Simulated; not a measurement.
## How far is PAW off for ZnSe?

```
Zn Se
1.0
     4.04748    0.00000    0.00000
    -2.02374    3.50522    0.00000
     0.00000    0.00000    6.64645
Zn Se
2 2
Direct
  0.33333 0.66667 0.00085
  0.66667 0.33333 0.50085
  0.33333 0.66667 0.37515
  0.66667 0.33333 0.87515
```

Atom numbers follow the list: Zn1, Zn2, Se3, Se4.

The cell was built from the wurtzite type and relaxed in the same program, and has space group P6_3mc; it needn't be a known or the stable phase.

Methods: DFT, PBE, PAW with the program's default frozen-core files, scalar-relativistic; DFT, PBE, all-electron PAW with datasets made for the crystal, scalar-relativistic; DFT, PBE, all-electron LAPW, scalar-relativistic.

For PAW: a Γ-centred 12×12×6 k mesh, Fermi–Dirac smearing of 0.05 eV, cutoff 420 eV, no spin polarisation. The crystal-made all-electron datasets (AE datasets) take a cutoff of 220 eV at this cell. LAPW targets a basis error of 1 meV/atom. The runs share mesh, smearing and spin set-up. Plane-wave (PAW) pressures include the program's estimate of the Pulay term.

Stress and pressure are positive in compression.

Levels count from the top of the valence band.

```tsv
quantity	PAW	AE datasets	LAPW
pressure (GPa)	0.01	0.02	0.03
band gap (eV)	1.191	1.193	1.193
highest filled level at A (eV)	-0.447	-0.447	-0.447
lowest empty level at A (eV)	2.720	2.722	2.722
highest filled level at L (eV)	-1.511	-1.509	-1.509
lowest empty level at L (eV)	2.903	2.905	2.904
highest filled level at H (eV)	-1.265	-1.263	-1.263
lowest empty level at H (eV)	3.727	3.728	3.728
field gradient Vzz at Zn1 (10²¹ V/m²)	0.06	0.07	–
field gradient Vzz at Se3 (10²¹ V/m²)	0.59	0.60	–
```

PAW's pressure differs from the LAPW value by -0.02 GPa.

Run times: 3 timed runs behind this (inputs of 4 atoms) took 72 s to 4.7 min of wall time each, on one thread of Arm Neoverse V1. Launch command: `dft run input.yaml --threads 1 --pin off --max-ram 3072MiB --backend cpu --events-out ev --progress --plain --runs-dir out`. The hosts were shared with other jobs. The program was a development build.
